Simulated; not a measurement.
YP built on the zincblende prototype, relaxed with r2SCAN: 3 runs in a plane-wave code, each a calculation of independent-particle optics. The symmetry is F-43m (No. 216, cubic); a = 6.290 Å in the conventional setting, 31.10 Å³ an atom. Y is surrounded by 4 P at 2.72 Å; P is surrounded by 4 Y at 2.72 Å. Computed, not measured; no magnetism was allowed, and whether the structure is a known phase isn't checked.

```yaml
crystal:
  lattice:
    - [0.00000, 3.14490, 3.14490]
    - [3.14490, 0.00000, 3.14490]
    - [3.14490, 3.14490, 0.00000]
  atoms:
    - { symbol: Y, position: [0.00000, 0.00000, 0.00000] }
    - { symbol: P, position: [0.25000, 0.25000, 0.25000] }
```

On meshes this coarse, single peaks can be features of the mesh. No local fields, no excitons; the zone sum runs over the cells of the mesh, and ε∞ includes the bands left out of the spectrum. Up to four peaks are listed, those above 15 % of the tallest and inside the complete range; the four can differ from row to row.

```json
{"functional": "r2SCAN", "k mesh": "6×6×6", "broadening (eV)": "0.1", "scissors (eV)": "0.00", "range (eV)": "0–13", "direct gap on the mesh before scissors (eV)": "1.94", "ε∞ xx": "7.14", "ε∞ yy": "7.14", "ε∞ zz": "7.14", "complete up to (eV)": "13.0", "tallest peaks of mean ε₂ (eV)": "3.90 4.65 5.50 6.85"}
{"functional": "PBE", "k mesh": "6×6×6", "broadening (eV)": "0.1", "scissors (eV)": "0.73 (to HSE06)", "range (eV)": "0–13", "direct gap on the mesh before scissors (eV)": "1.64", "ε∞ xx": "7.01", "ε∞ yy": "7.01", "ε∞ zz": "7.01", "complete up to (eV)": "13.0", "tallest peaks of mean ε₂ (eV)": "4.25 5.00 5.75 7.00"}
```

**Question.** Estimate from these rows what the further settings give.

| functional | k mesh | broadening (eV) | scissors (eV) | range (eV) |
| --- | --- | --- | --- | --- |
| PBE | 6×6×6 | 0.1 | 0.00 | 0–13 |

**Answer.**

| functional | k mesh | broadening (eV) | scissors (eV) | range (eV) | direct gap on the mesh before scissors (eV) | ε∞ xx | ε∞ yy | ε∞ zz | complete up to (eV) | tallest peaks of mean ε₂ (eV) |
| --- | --- | --- | --- | --- | --- | --- | --- | --- | --- | --- |
| PBE | 6×6×6 | 0.1 | 0.00 | 0–13 | 1.64 | 8.10 | 8.10 | 8.10 | 13.0 | 3.50 4.25 5.00 6.30 |

Cost: 3 timed runs behind this (inputs of 2 atoms) took 3.9 to 7.6 s of wall time each, on 4 threads of Arm Neoverse V2. Launch command: `dft run input.yaml --threads 4 --pin off --max-ram 3686MiB --backend cpu --events-out ev --progress --plain --runs-dir out`. The hosts were shared, so the times are rough. The program was a development build.
